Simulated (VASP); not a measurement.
The system is PdAu.

```
CELL_PARAMETERS angstrom
3.05111 0.00000 0.00000
-1.52556 2.64234 0.00000
0.00000 0.00000 4.57502
ATOMIC_POSITIONS crystal
Pd 0.00000 0.00000 0.50000
Au 0.66667 0.33333 0.00000
```

The cell was built by a generator and needn't be a form met in nature.

- Program: VASP 6.6.1
- Task: relaxation of cell and atoms
- Functional: PBE
- Potentials or basis: VASP PAW PBE potentials, release 64 (Pd, Au)
- Cutoff: 600 eV
- k mesh: 10 × 10 × 6
- Occupations: methfessel-paxton, width 0.1 eV
- Spin: no spin polarisation

At the start: pressure -10.5 GPa; volume 18.44 Å³/atom.

Problem. Where does the relaxation end?

Solution. Over 8 steps the energy falls by 97.5 meV/atom and the volume is 16.64 Å³/atom (-9.8 %); space group P-6m2 (No. 187, to 0.05 Å).

The path:
```csv
step,energy change (eV),largest force (eV/Å),pressure (GPa),volume (Å³)
1,0.0000,0.0000,-10.49,36.88
2,-0.0365,0.0000,15.80,30.80
3,-0.1395,0.0000,0.84,33.34
4,-0.1817,0.0000,1.17,33.08
5,-0.1917,0.0000,2.27,32.80
6,-0.1924,0.0000,2.01,32.85
7,-0.1900,0.0000,-2.63,33.88
8,-0.1951,0.0000,-0.03,33.28
```

Final structure:
```xyz
2
Lattice="2.8550 0.0000 0.0000 -1.4275 2.4725 0.0000 0.0000 0.0000 4.7141" Properties=species:S:1:pos:R:3 pbc="T T T"
Pd    0.0000    0.0000    2.3570
Au    1.4275    0.8242    0.0000
```

The PBE cell relaxation behind this (2 atoms in its input) took 3.6 min (wall time) on one MPI rank of AMD EPYC 7R43 (Zen 3). Command: `mpirun -np 1 vasp_std > vasp.out`. The host was shared with other jobs.
